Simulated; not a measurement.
# Competing defect configurations in zincblende AlN, charge 0

Calculated with an electronic-structure code (density functional theory, PAW, plane waves); no spin–orbit coupling unless a column names it. Supercell Al30Zn2N32, charge 0, a = 8.755 Å, b = 8.755 Å, c = 8.755 Å, α = 90.00°, β = 90.00°, γ = 90.00°, the single k point (¼, ¼, ¼) without its symmetry partners. All starts hold the same atoms, so total energies compare directly. Each was relaxed with PBEsol in a fixed cell; other functionals are single points on PBEsol atoms.

Starts (places in fractions of the cell):
- start 1: Zn started on an Al site and Zn started on an Al site, 4.38 Å apart on the ideal sites at (0.500, 0.500, 0.500; 0.000, 0.500, 0.500)
- start 2: Zn started on an Al site and Zn started on an Al site, 7.58 Å apart on the ideal sites at (0.500, 0.500, 0.500; 0.000, 0.000, 0.000)
- start 3: Zn started on an Al site and Zn started on an Al site, 5.36 Å apart on the ideal sites at (0.500, 0.500, 0.500; 0.250, 0.250, 0.000)
- start 4: Zn started on an Al site and Zn started on an Al site, 3.10 Å apart on the ideal sites at (0.500, 0.500, 0.500; 0.250, 0.250, 0.500)

**Question.** Which start is likely to end lowest, and by about how much?

**Answer.** PBEsol: start 4, by 0.03 eV over the next; r²SCAN: start 4, by 0.09 eV over the next; HSE06: start 4, by 0.17 eV over the next of those run.

| start | PBEsol energy above the lowest (eV) | r²SCAN energy above the lowest (eV) | HSE06 energy above the lowest (eV) | moment (μB; PBEsol, HSE06) | nearest atoms at the end (Å) |
| --- | --- | --- | --- | --- | --- |
| start 1 | 0.10 | 0.14 | 0.17 | 2.0; 2.0 | N 1.97, N 2.00, N 2.01, N 2.02 |
| start 2 | 0.03 | 0.09 | – | 2.0; – | N 1.96, N 2.00, N 2.00, N 2.01 |
| start 3 | 0.06 | 0.12 | – | 2.0; – | N 1.97, N 2.01, N 2.01, N 2.01 |
| start 4 | 0.00 | 0.00 | 0.00 | 2.0; 2.0 | N 1.98, N 1.99, N 1.99, N 2.01 |

The functionals agree on the lowest. By HSE06 the Boltzmann weight of the second against the lowest is about 0.1 at 1000 K, before site counts and vibrations. In start 1 the two lie half a cell apart, so each meets a partner on both sides.

Nearest atoms count from the first placed atom, else from the first vacant site. Each end is a point of small forces, not tested as a minimum, and a lower structure may exist that no start reached.

Wall time of the runs with 64 atoms in the input: r2SCAN single point (4 runs), 5.8 to 68 s each on 7 to 8 threads, plus one NVIDIA GB200 GPU for one of the runs; PBEsol relaxation (4 runs), 4.5 to 64 s each on 7 to 8 threads, plus one NVIDIA GB200 GPU for one of the runs; HSE06 single point (2 runs), 5.7 to 12 min each on 7 threads. They ran on 7 to 8 threads of Arm Neoverse V2, plus one NVIDIA GB200 GPU for 2 of the runs. Launch command of the longest: `dft run in.yaml --threads 7 --pin off --max-ram 13300MiB --runs-dir r --events-out ev --progress --plain`. The times give a sense of scale, and aren't a controlled comparison. The hosts were shared with other jobs. The program was a development build.
